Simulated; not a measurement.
A generator proposed this cell of Ga2As.

```cif
data_structure
_symmetry_space_group_name_H-M 'Fd-3m:1'
_symmetry_Int_Tables_number 227
_cell_length_a 7.9442
_cell_length_b 7.9442
_cell_length_c 7.9442
_cell_angle_alpha 90.000
_cell_angle_beta 90.000
_cell_angle_gamma 90.000
_cell_volume 501.36
loop_
_atom_site_label
_atom_site_type_symbol
_atom_site_symmetry_multiplicity
_atom_site_Wyckoff_symbol
_atom_site_fract_x
_atom_site_fract_y
_atom_site_fract_z
_atom_site_occupancy
Ga1 Ga 16 d 0.12500 0.62500 0.12500 1
As1 As 8 a 0.50000 0.00000 0.50000 1
```

Theory: DFT PBE, scalar-relativistic, plane waves, PAW. Settings: cutoff 420 eV, Γ-centred mesh 4×4×4 on the computed 6-atom cell, Gaussian smearing of 0.10 eV; no spin polarisation.

The zero of energy is the elements' standard structures at the same level; no fitted shifts are applied.

Task: Estimate its pressure, forces and energy as it stands.

Result: The pressure is -2.7 GPa (it wants to contract), the largest force is 0.00 eV/Å (symmetry fixes the atoms), and the energy is +0.32 eV/atom against the elements. The shortest distance is 2.81 Å.

Task: How much does it gain on relaxing, and where does it end?

Result: Relaxing gains under 0.1 eV/atom (the start's value is from the coarse mesh, so the gain is rough) in 4 ionic steps and ends at +0.30 eV/atom on the finer mesh. The symmetry stays Fd-3m (No. 227). The end has the cubic Laves (C15) type. The volume per atom shrinks by 5.4 %, from 20.9 to 19.8 Å³. The shortest distance goes from 2.81 Å (Ga–Ga) to 2.76 Å (Ga–Ga). Conventional cell: a = 7.800 Å. Around Ga lie 6 Ga at 2.76 Å and 6 As at 3.23 Å; As has 12 Ga at 3.23 Å and 4 As at 3.38 Å.

The last run used an 8×8×8 mesh for its 6-atom cell and Gaussian smearing of 0.10 eV. The reference form of As is held partly by dispersion forces, which this level lacks. The relaxation can't lower the symmetry of the start. Symmetry constrained the relaxation, so the result can be a saddle point. Another cell of Ga2As relaxed alike, in C2/m, lies 0.33 eV/atom lower, so this cell isn't the stable form at this level.

Wall-clock times with 6 atoms in the input, where recorded: PBE single point, 1.2 s; PBE cell relaxation (2 runs), 15 s to 2.6 min each. They ran on one thread of AMD EPYC 9R45 (Zen 5). Launch command: `dft run input.yaml --threads 1 --pin off --max-ram 2560MiB --backend cpu --events-out ev --progress --plain --runs-dir out`. This isn't a like-for-like benchmark. The hosts were shared, so the times are rough. The program was a development build.
